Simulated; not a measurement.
Method: DFT PBE, scalar-relativistic, plane waves, PAW. Settings: cutoff 420 eV, Γ-centred meshes spaced at most about 0.3 Å⁻¹, and about 0.25 Å⁻¹ or finer for metals (2π included), Gaussian smearing. No spin polarisation.

Temperature and zero-point effects are left out.

Compare these two cells of Mg₃ZrN₃, each relaxed at this level.

A.

```yaml
crystal:
  lattice:
    - [-2.22944, 2.24426, 4.43350]
    - [2.22944, -2.24426, 4.43350]
    - [2.22944, 2.24426, -4.43350]
  atoms:
    - { symbol: Mg, position: [0.26422, 0.26422, 0.00000] }
    - { symbol: Mg, position: [0.73578, 0.73578, 0.00000] }
    - { symbol: Mg, position: [0.50000, 0.00000, 0.50000] }
    - { symbol: Zr, position: [0.00000, 0.50000, 0.50000] }
    - { symbol: N, position: [0.75917, 0.25917, 0.50000] }
    - { symbol: N, position: [0.24083, 0.74083, 0.50000] }
    - { symbol: N, position: [0.50000, 0.50000, 0.00000] }
```

B.

```yaml
crystal:
  lattice:
    - [4.46444, 0.00000, 0.00000]
    - [0.00000, 4.46444, 0.00000]
    - [0.00000, 0.00000, 4.46444]
  atoms:
    - { symbol: Mg, position: [0.00000, 0.50000, 0.00000] }
    - { symbol: Mg, position: [0.00000, 0.00000, 0.50000] }
    - { symbol: Mg, position: [0.50000, 0.00000, 0.00000] }
    - { symbol: Zr, position: [0.50000, 0.50000, 0.50000] }
    - { symbol: N, position: [0.50000, 0.00000, 0.50000] }
    - { symbol: N, position: [0.50000, 0.50000, 0.00000] }
    - { symbol: N, position: [0.00000, 0.50000, 0.50000] }
```

Question: Which is lower in energy, and by how much?

Answer: B is lower, by 170 meV/atom. A has space group Immm (No. 71), 12.7 Å³/atom and no gap on its mesh; B has space group Pm-3m (No. 221), 12.7 Å³/atom and no gap. Counting N atoms around Mg and Zr (those within 1.25 times the shortest such distance or 1.15 times the sum of covalent radii; a slash parts the counts of unlike sites), A has Mg 4/5, Zr 4 and B has Mg 4, Zr 6. Both come from invented guesses.

A magnetic state wasn't ruled out in cells without spin, among them Immm, Pm-3m. Cells relaxed within their symmetry can be saddle points.
